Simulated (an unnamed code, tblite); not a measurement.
CaZn$_{2}$Sb$_{2}$: GFN1-xTB, run from Python

These are simulated results from tblite 0.8.0, not measurements. The cell was built from a prototype and was relaxed with r2SCAN in plane waves (unnamed code). It may be hypothetical. All runs are without spin polarisation.

The symmetry is P-3m1 (No. 164, trigonal); conventional cell a = 4.441 Å, c = 7.460 Å, 25.48 Å³ an atom. Ca is surrounded by 6 Sb at 3.21 Å; Zn is surrounded by 4 Sb at 2.69–2.79 Å; Sb is surrounded by 4 Zn at 2.69–2.79 Å and 3 Ca at 3.21 Å.

tblite solves periodic systems at the zone centre alone, so the script builds a cluster of 3×3×2 conventional cells (90 atoms), which folds in a coarse mesh of k points.

Input script:

```python
import json
from ase import Atoms
from ase.build import make_supercell
from ase.units import Bohr, GPa, Hartree
from tblite.interface import Calculator

atoms = Atoms(['Ca', 'Zn', 'Zn', 'Sb', 'Sb'],
              cell=[[4.440971, -0.0, 0.0], [-2.220486, 3.845994, -0.0], [0.0, 0.0, 7.459847]],
              scaled_positions=[[-0.0, -0.0, -0.0], [0.333333, 0.666667, 0.632071], [0.666667, 0.333333, 0.367929], [0.333333, 0.666667, 0.258559], [0.666667, 0.333333, 0.741441]],
              pbc=True)
cluster = make_supercell(atoms, [[3, 0, 0], [0, 3, 0], [0, 0, 2]])
calc = Calculator('GFN1-xTB', cluster.numbers, cluster.positions / Bohr, lattice=cluster.cell[:] / Bohr, periodic=cluster.pbc)
calc.set('temperature', 0.02 / Hartree)
calc.set('max-iter', 150)
res = calc.singlepoint()
levels = res.get('orbital-energies') * Hartree
nv = round(res.get('orbital-occupations').sum() / 2)
cells = len(cluster) // len(atoms)
out = {'energy_per_cell': res.get('energy') * Hartree / cells, 'homo': levels[nv - 1], 'lumo': levels[nv],
       'stress': (-res.get('virial') * Hartree / cluster.get_volume() / GPa).tolist(), 'charges': res.get('charges')[:len(atoms)].tolist(), 'electrons': 2 * nv / cells}
json.dump(out, open('results.json', 'w'))
for key, value in out.items():
    print(key, value)
```

Command: `python run.py`.

The log:

```
------------------------------------------------------------
  cycle        total energy    energy error   density error
------------------------------------------------------------
      1     -133.9556363515  -1.3345438E+02   6.6192559E-01
      2     -133.7604857526   1.9515060E-01   3.9200550E-01
      3     -122.7731376109   1.0987348E+01   4.2616299E-01
      4     -134.2982175536  -1.1525080E+01   3.4492116E-02
      5     -134.3044125825  -6.1950289E-03   9.7896359E-03
      6     -134.2865520857   1.7860497E-02   1.2211057E-02
      7     -134.3058242336  -1.9272148E-02   3.5226420E-03
      8     -134.3055310286   2.9320504E-04   3.4755878E-03
      9     -134.3060245318  -4.9350320E-04   2.2657233E-03
     10     -134.3066474289  -6.2289712E-04   5.9876301E-04
     11     -134.3066543069  -6.8780191E-06   3.6785463E-04
     12     -134.3066579471  -3.6401751E-06   1.7952460E-04
     13     -134.3066580936  -1.4654094E-07   5.8323607E-05
     14     -134.3066582331  -1.3944575E-07   2.0531661E-05
     15     -134.3066582551  -2.2047885E-08   5.7129731E-06
------------------------------------------------------------

energy_per_cell -203.03724019013097
homo -10.03836172107179
lumo -9.586851073863453
stress [[4.201463203103706, -0.00033680941558324987, -1.90190301122996e-05], [-0.0003368094155833176, 4.20107034453036, -8.572286865670758e-06], [-1.9019030112240733e-05, -8.57228686568535e-06, -1.7556623300793572]]
charges [0.1427760342074026, -0.2738034704393466, -0.27379331929282347, 0.20224271804059735, 0.20223761912595545]
electrons 16.0
```

The cycle table is in hartree for the whole cluster, and the lines after it are in eV (the energy for one cell). The printed stress is in GPa and positive in compression, and the pressure is its mean diagonal.

GFN1-xTB gives a gap of 0.45 eV. On the same cell, plane-wave PBE (unnamed code, 6×6×4 k points and the special points) gives no gap (an overlap of 0.19 eV at the points read) and r2SCAN a gap of 0.14 eV; on shared hosts these took about 6.5 and 11 core-seconds on the 5-atom cell. Spin-orbit coupling, left out in all these runs, can cut or reorder the gap by tenths of an eV, up to about 1 eV with Pb or Bi. It shows a gap where PBE has none, though the cluster may miss the k points where PBE's bands overlap. xTB was fitted to molecules, so gaps, charges and pressures of solids can be far off, and the gap also depends on the size of the cluster.

The same script was run on cells scaled at fixed shape and fractional coordinates:

| volume (Å³/atom) | energy (meV/atom) | pressure (GPa, positive in compression) | gap (eV) |
| --- | --- | --- | --- |
| 22.42 | 119.3 | 11.36 | 0.14 |
| 23.95 | 38.1 | 5.98 | 0.45 |
| 25.48 | 0.0 | 2.22 | 0.45 |
| 27.01 | -7.9 | -0.43 | 0.45 |
| 28.54 | 6.0 | -2.38 | 0.42 |

A Birch-Murnaghan fit puts the minimum at 26.72 Å³/atom, 4.8 % above the given cell, with a bulk modulus of 41.8 GPa at fixed shape.

xTB was fitted mostly to molecules, and a small cluster samples few k points, so gaps, pressures and kinks along a curve can be far from a solid's.

Spin-orbit coupling is left out, which matters wherever the heavy atoms make up the band edges.
